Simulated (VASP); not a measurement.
# Mo (Im-3m) in VASP: further runs

Runs on Mo. Level: PBE. Tasks: relaxation of cell and atoms, vibrations by finite differences.

Everything below comes from runs of VASP 6.6.1. Logs are shortened: lines on timing, memory, paths and dates and some standing lists are left out, and cuts for length are marked.

### Step 1. Starting point

It takes space group Im-3m (No. 229, cubic). Conventional cell: a = 3.147 Å, b = 3.147 Å, c = 3.147 Å, α = 90.00°, β = 90.00°, γ = 90.00°. Mo (site symmetry m-3m) is surrounded by 8 Mo at 2.73 Å.

### Step 2. Relaxation of cell and atoms, PBE, target pressure 22 GPa, at which the enthalpy is minimised

INCAR

```
PREC = Accurate
ENCUT = 520
EDIFF = 1E-7
ISMEAR = 1
SIGMA = 0.2
LREAL = False
LASPH = True
NELM = 80
ALGO = Fast
ISIF = 3
LWAVE = False
LCHARG = False
GGA = PE
IBRION = 2
NSW = 80
EDIFFG = -0.002
PSTRESS = 220.0
```

KPOINTS

```
Automatic mesh
0
Gamma
  18 18 18
```

POSCAR

```
Mo
1.0
   -1.5734150000      1.5734150000      1.5734150000
    1.5734150000     -1.5734150000      1.5734150000
    1.5734150000      1.5734150000     -1.5734150000
Mo
1
Direct
    0.0000000000      0.0000000000      0.0000000000
```

Potentials or basis: VASP PAW PBE potentials, release 64 (Mo_sv).

Run with:

```console
> cat potpaw_PBE.64/Mo_sv/POTCAR > POTCAR
> mpirun -np 1 vasp_std > vasp.out
```

OUTCAR:

```text
PREC = Accurate
   ENCUT = 520
   EDIFF = 1E-7
   ISMEAR = 1
   LREAL = False
   LASPH = True
   NELM = 80
   ISIF = 3
   GGA = PE
   IBRION = 2
   NSW = 80
   EDIFFG = -0.002
   PSTRESS = 220.0

 ion  position               nearest neighbor table
   1  0.000  0.000  0.000-

  LATTYP: Found a body centered cubic cell.
 ALAT       =     3.1468300000

  Lattice vectors:

 A1 = (  -1.5734150000,   1.5734150000,   1.5734150000)
 A2 = (   1.5734150000,  -1.5734150000,   1.5734150000)
 A3 = (   1.5734150000,   1.5734150000,  -1.5734150000)

Analysis of symmetry for initial positions (statically):
=====================================================================
 Subroutine PRICEL returns:
 Original cell was already a primitive cell.

 Routine SETGRP: Setting up the symmetry group for a
 body centered cubic supercell.

 Subroutine GETGRP returns: Found 48 space group operations
 (whereof 48 operations were pure point group operations)
 out of a pool of 48 trial point group operations.

The static configuration has the point symmetry O_h .

Analysis of symmetry for dynamics (positions and initial velocities):
=====================================================================
 Subroutine PRICEL returns:
 Original cell was already a primitive cell.

 Routine SETGRP: Setting up the symmetry group for a
 body centered cubic supercell.

 Subroutine GETGRP returns: Found 48 space group operations
 (whereof 48 operations were pure point group operations)
 out of a pool of 48 trial point group operations.

The dynamic configuration has the point symmetry O_h .

 Subroutine INISYM returns: Found 48 space group operations
 (whereof 48 operations are pure point group operations),
 and found     1 'primitive' translations

----------------------------------------------------------------------------------------

                                     Primitive cell

  volume of cell :      15.5808

  direct lattice vectors                    reciprocal lattice vectors
    -1.573415000  1.573415000  1.573415000     0.000000000  0.317780115  0.317780115
     1.573415000 -1.573415000  1.573415000     0.317780115  0.000000000  0.317780115
     1.573415000  1.573415000 -1.573415000     0.317780115  0.317780115  0.000000000

  length of vectors
     2.725234721  2.725234721  2.725234721     0.449408949  0.449408949  0.449408949

  position of ions in fractional coordinates (direct lattice)
     0.000000000  0.000000000  0.000000000

  ion indices of the primitive-cell ions
   primitive index   ion index
                 1           1

----------------------------------------------------------------------------------------

 KPOINTS: Automatic mesh

Automatic generation of k-mesh.
 Grid dimensions read from file:
 generate k-points for:   18   18   18

 Generating k-lattice:

  Cartesian coordinates                     Fractional coordinates (reciprocal lattice)
     0.000000000  0.017654451  0.017654451     0.055555556  0.000000000  0.000000000
     0.017654451  0.000000000  0.017654451     0.000000000  0.055555556  0.000000000
     0.017654451  0.017654451  0.000000000     0.000000000  0.000000000  0.055555556

  Length of vectors
     0.024967164  0.024967164  0.024967164

  Shift w.r.t. Gamma in fractional coordinates (k-lattice)
     0.000000000  0.000000000  0.000000000

 Subroutine IBZKPT returns following result:
 ===========================================

 Found    195 irreducible k-points:

 Following reciprocal coordinates:
            Coordinates               Weight
  0.000000  0.000000  0.000000      1.000000
  0.055556  0.000000  0.000000     12.000000
  0.111111  0.000000  0.000000     12.000000
  0.166667  0.000000  0.000000     12.000000
  0.222222  0.000000  0.000000     12.000000
  0.277778  0.000000  0.000000     12.000000
[... 16 lines left out ...]
  0.333333  0.111111 -0.000000     48.000000
  0.388889  0.111111  0.000000     48.000000
 [... further k-points ...]
   k-points           NKPTS =    195   k-points in BZ     NKDIM =    195   number of bands    NBANDS=     11
   number of dos      NEDOS =    301   number of ions     NIONS =      1
   total plane-waves  NPLWV =   8000
   dimension x,y,z NGX =    20 NGY =   20 NGZ =   20
   dimension x,y,z NGXF=    40 NGYF=   40 NGZF=   40
   ions per type =               1
   NGX,Y,Z   is equivalent  to a cutoff of  12.20, 12.20, 12.20 a.u.
   NGXF,Y,Z  is equivalent  to a cutoff of  24.40, 24.40, 24.40 a.u.
 SYSTEM =  unknown system
   PREC   = accura    normal or accurate (medium, high low for compatibility)
   ISTART =      0    job   : 0-new  1-cont  2-samecut
   ICHARG =      2    charge: 1-file 2-atom 10-const
   ISPIN  =      1    spin polarized calculation?
   LNONCOLLINEAR =      F non collinear calculations
   LSORBIT =      F    spin-orbit coupling
   LASPH  =      T    aspherical Exc in radial PAW
   ENCUT  =  520.0 eV  38.22 Ry    6.18 a.u.   5.07  5.07  5.07*2*pi/ulx,y,z
   NELM   =     80;   NELMIN=  2; NELMDL= -5     # of ELM steps
   EDIFF  = 0.1E-06   stopping-criterion for ELM
   LREAL  =      F    real-space projection
   EDIFFG = -.2E-02   stopping-criterion for IOM
   NSW    =     80    number of steps for IOM
   IBRION =      2    ionic relax: 0-MD 1-quasi-New 2-CG
   NFREE  =      1    steps in history (QN), initial steepest desc. (CG)
   ISIF   =      3    stress and relaxation
   ISYM   =      2    0-nonsym 1-usesym 2-fastsym
   POTIM  = 0.5000    time-step for ionic-motion
   TEBEG  =    0.0;   TEEND  =   0.0 temperature during run
   PSTRESS=  220.0 pullay stress
   NELECT =      14.0000    total number of electrons
   NUPDOWN=      -1.0000    fix difference up-down
   EMIN   =  10.00;   EMAX   =-10.00  energy-range for DOS
   EFERMI =   0.00;   METHOD = LEGACY
   ISMEAR =     1;   SIGMA  =   0.20  broadening in eV -4-tet -1-fermi 0-gaus
   EFERMI_NEDOS =   21; number of points for ismear=-14 and -15
   IALGO  =     68    algorithm
   IMIX   =      4    mixing-type and parameters
     AMIX     =   0.40;   BMIX     =  1.00
     AMIX_MAG =   1.60;   BMIX_MAG =  1.00
  volume/ion in A,a.u.               =      15.58       105.14
  Fermi-wavevector in a.u.,A,eV,Ry     =   1.579747  2.985289 33.954710  2.495601
  Thomas-Fermi vector in A             =   2.680079
   LORBIT       =      0    0 simple, 1 ext, 2 COOP (PROOUT), +10 PAW based schemes
   GGA     = PE    functional components
   LHFCALC =     F    Hartree Fock is set to
   AEXX    =    0.0000 exact exchange contribution
   IVDW    =     0    specifies the selected vdW correction
   LEPSILON=     F    determine dielectric tensor
   LRPA    =     F    only Hartree local field effects (RPA)
 conjugate gradient relaxation of ions
 non-spin polarized calculation
 RMM-DIIS sequential band-by-band and
 Methfessel and Paxton  Order N= 1 SIGMA  =   0.20
  energy-cutoff  :      520.00
  volume of cell :       15.58
 maximum number of plane-waves:       432
   NGX = 11   NGY = 11   NGZ = 11

--------------------------------------- Ionic step        1  -------------------------------------------

 number of electron      14.0000001 magnetization

 Free energy of the ion-electron system (eV)
  ---------------------------------------------------
  ext. energy  EPLUGINS =         0.00000000
  ---------------------------------------------------
  free energy    TOTEN  =       -10.92999261 eV

  energy without entropy =      -10.93185031  energy(sigma->0) =      -10.93061184

------------------------ aborting loop because EDIFF is reached ----------------------------------------

  FORCE on cell =-STRESS in cart. coord.  units (eV):
  Direction    XX          YY          ZZ          XY          YZ          ZX
  --------------------------------------------------------------------------------------
  -------------------------------------------------------------------------------------
  Total        0.3896953      0.3896953      0.3896953     -0.0000000     -0.0000000      0.0000000
  in kB       40.0724482     40.0724482     40.0724482     -0.0000000     -0.0000000      0.0000000
  external PRESSURE =    -179.9275518 kB  Pullay stress =     220.0000000 kB

 VOLUME and BASIS-vectors are now :
 -----------------------------------------------------------------------------
  energy-cutoff  :      520.00
  volume of cell :       15.58
      direct lattice vectors                 reciprocal lattice vectors
    -1.573415000  1.573415000  1.573415000     0.000000000  0.317780115  0.317780115
     1.573415000 -1.573415000  1.573415000     0.317780115  0.000000000  0.317780115
     1.573415000  1.573415000 -1.573415000     0.317780115  0.317780115  0.000000000
[... 118 lines left out ...]
  FREE ENERGIE OF THE ION-ELECTRON SYSTEM (eV)
  ---------------------------------------------------
  free  energy   TOTEN  =       -10.8639342411 eV

  energy  without entropy=      -10.8663184794  energy(sigma->0) =      -10.86472899

  enthalpy is  TOTEN    =        -8.8419355140 eV   P V=        2.0219987271

--------------------------------------- Ionic step        5  -------------------------------------------

 number of electron      13.9999997 magnetization

 Free energy of the ion-electron system (eV)
  ---------------------------------------------------
  ext. energy  EPLUGINS =         0.00000000
  ---------------------------------------------------
  free energy    TOTEN  =       -10.86165058 eV

  energy without entropy =      -10.86403944  energy(sigma->0) =      -10.86244687

 E-fermi :  13.6394     XC(G=0): -13.7377

 val. band max:       13.6129704762   @ k =  -0.3889   0.4444   0.2778
 cond. band min:      13.6740069084   @ k =  -0.3333   0.3889   0.2778
 fundamental gap:      0.0610364322
 Fermi energy:        13.6393859382

 k-point     1 :       0.0000    0.0000    0.0000
  band No.  band energies     occupation
      1     -47.7033      2.00000
      2     -20.8139      2.00000
      3     -20.8139      2.00000
      4     -20.8139      2.00000
      5       6.1741      2.00000
      6      12.1092      2.00000
      7      12.1092      2.00000
      8      12.1092      2.00000
      9      15.3677     -0.00000
     10      15.3677     -0.00000
     11      28.5145      0.00000

 k-point     2 :       0.0556    0.0000    0.0000
  band No.  band energies     occupation
      1     -47.6934      2.00000
      2     -20.8691      2.00000
      3     -20.8307      2.00000
      4     -20.8144      2.00000
      5       6.3213      2.00000
      6      12.0237      2.00000
      7      12.0954      2.00000
      8      12.2486      2.00000
      9      15.2364     -0.00000
     10      15.3690     -0.00000
     11      28.6311      0.00000
[... 295 lines left out ...]
 k-point    24 :       0.3889    0.1111    0.0000
  band No.  band energies     occupation
      1     -47.3655      2.00000
      2     -22.4018      2.00000
      3     -21.3969      2.00000
      4     -20.9043      2.00000
      5       8.3479      2.00000
      6      10.0723      2.00000
      7      13.7076      0.45845
      8      15.2901     -0.00000
      9      16.5533     -0.00000
     10      19.4619      0.00000
     11      26.1093      0.00000

 [... further k-points ...]
[... 5 lines left out ...]
  --------------------------------------------------------------------------------------
  -------------------------------------------------------------------------------------
  Total        2.0210883      2.0210883      2.0210883      0.0000000      0.0000000      0.0000000
  in kB      220.1518089    220.1518089    220.1518089      0.0000000      0.0000000      0.0000000
  external PRESSURE =       0.1518089 kB  Pullay stress =     220.0000000 kB

 VOLUME and BASIS-vectors are now :
 -----------------------------------------------------------------------------
  energy-cutoff  :      520.00
  volume of cell :       14.71
      direct lattice vectors                 reciprocal lattice vectors
    -1.543492568  1.543492568  1.543492568     0.000000000  0.323940659  0.323940659
     1.543492568 -1.543492568  1.543492568     0.323940659  0.000000000  0.323940659
     1.543492568  1.543492568 -1.543492568     0.323940659  0.323940659  0.000000000

 POSITION                                       TOTAL-FORCE (eV/Angst)
 -----------------------------------------------------------------------------------
      0.00000      0.00000      0.00000        -0.000000     -0.000000     -0.000000
 -----------------------------------------------------------------------------------
    total drift:                                0.000000     -0.000000      0.000000

  FREE ENERGIE OF THE ION-ELECTRON SYSTEM (eV)
  ---------------------------------------------------
  free  energy   TOTEN  =       -10.8616505843 eV

  energy  without entropy=      -10.8640394393  energy(sigma->0) =      -10.86244687

  enthalpy is  TOTEN    =        -8.8419559220 eV   P V=        2.0196946622

 reached required accuracy - stopping structural energy minimisation
```

It took 67 s on 1 thread of Intel Xeon Platinum 8488C (Sapphire Rapids), shared host; peak memory 0.16 GiB.

Results:

```yaml
Free_energy: -10.8617 eV
Relaxed_volume: 14.71 Å³/atom
Relaxed_cell: a = 2.673 Å, b = 2.673 Å, c = 2.673 Å, α = 109.47°, β = 109.47°, γ = 109.47°
Space_group_after_relaxing_to_0.05_Å: Im-3m (No. 229)
Energy_change_on_relaxing_the_enthalpy_is_what_falls: +68.3 meV/atom
Ionic_steps: 5
Pressure_after_relaxing: 22.0 GPa
Band_gap_on_the_k_mesh: none (metal or under the smearing width)
```

The path:
| step | energy change (eV) | largest force (eV/Å) | pressure (GPa) | volume (Å³) |
| --- | --- | --- | --- | --- |
| 1 | 0.0000 | 0.0000 | 4.01 | 15.58 |
| 2 | 1.2270 | 0.0000 | 128.67 | 11.96 |
| 3 | 0.0570 | 0.0000 | 19.98 | 14.79 |
| 4 | 0.0661 | 0.0000 | 21.62 | 14.73 |
| 5 | 0.0683 | 0.0000 | 22.02 | 14.71 |

Final structure:
```xyz
1
Lattice="-1.5435 1.5435 1.5435 1.5435 -1.5435 1.5435 1.5435 1.5435 -1.5435" Properties=species:S:1:pos:R:3 pbc="T T T"
Mo    0.0000    0.0000    0.0000
```

Levels at points of the mesh, in eV from the Fermi level:
| k point | band 3 | band 4 | band 5 | band 6 | band 7 | band 8 | band 9 | band 10 | band 11 |
| --- | --- | --- | --- | --- | --- | --- | --- | --- | --- |
| (0.00, 0.00, 0.00) | -34.45 | -34.45 | -7.47 | -1.53 | -1.53 | -1.53 | 1.73 | 1.73 | 14.88 |
| (0.50, 0.00, 0.00) | -34.99 | -34.47 | -5.74 | -3.75 | 1.80 | 1.84 | 2.48 | 5.14 | 12.04 |
| (0.50, 0.50, 0.50) | -35.61 | -35.61 | -5.97 | -5.97 | 4.30 | 4.30 | 4.30 | 9.52 | 9.52 |

Caveat: the cell is relaxed towards a set pressure, so the enthalpy falls and the energy may rise.

### Step 3. Relaxation of cell and atoms, PBE, target pressure 22 GPa, at which the enthalpy is minimised

This run uses another cell than the first one, of 14.71 Å³/atom, 0.944 times its volume.

INCAR is that of step 2.

KPOINTS is that of step 2.

POSCAR

```
Mo                                      
1.0
   -1.5434925679      1.5434925679      1.5434925679
    1.5434925679     -1.5434925679      1.5434925679
    1.5434925679      1.5434925679     -1.5434925679
  Mo            
     1
Direct
     0.0000000000000000    0.0000000000000000    0.0000000000000000
```

Potentials or basis: VASP PAW PBE potentials, release 64 (Mo_sv).

Run with:

```console
> cat potpaw_PBE.64/Mo_sv/POTCAR > POTCAR
> mpirun -np 1 vasp_std > vasp.out
```

Wall time 30 s (1 thread of Intel Xeon Platinum 8488C (Sapphire Rapids), shared host); peak memory 0.14 GiB.

It converged, with:

| Property | Result |
| --- | --- |
| Free energy | -10.8614 eV |
| Relaxed volume | 14.71 Å³/atom |
| Relaxed cell | a = 2.674 Å, b = 2.674 Å, c = 2.674 Å, α = 109.47°, β = 109.47°, γ = 109.47° |
| Space group after relaxing (to 0.05 Å) | Im-3m (No. 229) |
| Energy change on relaxing (the enthalpy is what falls) | -0.3 meV/atom |
| Ionic steps | 3 |
| Pressure after relaxing | 22.0 GPa |
| Band gap on the k mesh | none (metal or under the smearing width) |

The path:
```tsv
step	energy change (eV)	largest force (eV/Å)	pressure (GPa)	volume (Å³)
1	0.0000	0.0000	22.07	14.71
2	-0.0018	0.0000	21.74	14.72
3	-0.0003	0.0000	22.00	14.71
```

Final structure:
```
Mo
1.0
    -1.54357    1.54357    1.54357
     1.54357   -1.54357    1.54357
     1.54357    1.54357   -1.54357
Mo
1
Direct
  0.00000 0.00000 0.00000
```

Levels at points of the mesh, in eV from the Fermi level:
```tsv
k point	band 3	band 4	band 5	band 6	band 7	band 8	band 9	band 10	band 11
(0.00, 0.00, 0.00)	-34.45	-34.45	-7.46	-1.53	-1.53	-1.53	1.73	1.73	14.87
(0.50, 0.00, 0.00)	-34.99	-34.47	-5.74	-3.75	1.79	1.84	2.48	5.14	12.04
(0.50, 0.50, 0.50)	-35.61	-35.61	-5.97	-5.97	4.29	4.29	4.29	9.51	9.51
```

Caveat: the cell is relaxed towards a set pressure, so the enthalpy falls and the energy may rise.

### Step 4. Vibrations by finite differences, PBE

This run uses another cell than the first one, of 14.71 Å³/atom, 0.944 times its volume.

INCAR

```
ALGO     = Fast           # electronic algorithm
EDIFF    = 1E-8           # SCF threshold, eV
ENCUT    = 520            # plane-wave cutoff, eV
GGA      = PE             # functional
IBRION   = 6              # ionic algorithm
ISIF     = 3              # what is computed and relaxed
ISMEAR   = 1              # smearing method
LASPH    = True           # aspherical terms in the spheres
LCHARG   = False          # write CHGCAR
LREAL    = False          # projectors in reciprocal space
LWAVE    = False          # write WAVECAR
NELM     = 80             # most SCF steps
NFREE    = 2            
NSW      = 1              # ionic steps
POTIM    = 0.015          # step
PREC     = Accurate       # precision mode
SIGMA    = 0.2            # smearing width, eV
```

KPOINTS

```
k-points
0
Gamma
  18 18 18
```

POSCAR

```
Mo                                      
1.0
   -1.5435715192      1.5435715192      1.5435715192
    1.5435715192     -1.5435715192      1.5435715192
    1.5435715192      1.5435715192     -1.5435715192
  Mo            
     1
Direct
     0.0000000000000000    0.0000000000000000    0.0000000000000000
```

Run with:

```console
> cat potpaw_PBE.64/Mo_sv/POTCAR > POTCAR
> mpirun -np 1 vasp_std > vasp.out
```

It took 13 min on 1 thread of Intel Xeon Platinum 8488C (Sapphire Rapids), shared host; peak memory 0.53 GiB.

It converged, with:

| Property | Result |
| --- | --- |
| Elastic constants C11, C12, C44 | 604, 225, 142 GPa |
| Voigt bulk modulus | 351 GPa |

Elastic tensor in Voigt notation (GPa, in the Cartesian axes of the cell as first typed):
```
604 225 225   0   0   0
225 604 225   0   0   0
225 225 604   0   0   0
  0   0   0 142   0   0
  0   0   0   0 142   0
  0   0   0   0   0 142
```

Clamped-ion elastic tensor (GPa):
```
604 225 225   0   0   0
225 604 225   0   0   0
225 225 604   0   0   0
  0   0   0 142   0   0
  0   0   0   0 142   0
  0   0   0   0   0 142
```

Note on the elastic constants: the cell is under a pressure of 22.0 GPa, the mean of the first three numbers on OUTCAR's first "in kB" line. That line isn't among those quoted here. By convention, VASP's IBRION = 6 tables give the curvature of the energy in logarithmic strain, while the moduli and stability follow from the slopes of stress against strain. In a stressed cell the two differ by the pressure in the nine constants of the upper-left block (C11, C12, …, C33). So 22.0 GPa was added to those nine, and the others, such as C44, are unchanged. That makes C11 604 GPa in place of 581, and the Voigt bulk modulus 351 GPa in place of 329.

Caveat: elastic constants of metals need much finer meshes, so these are rough.
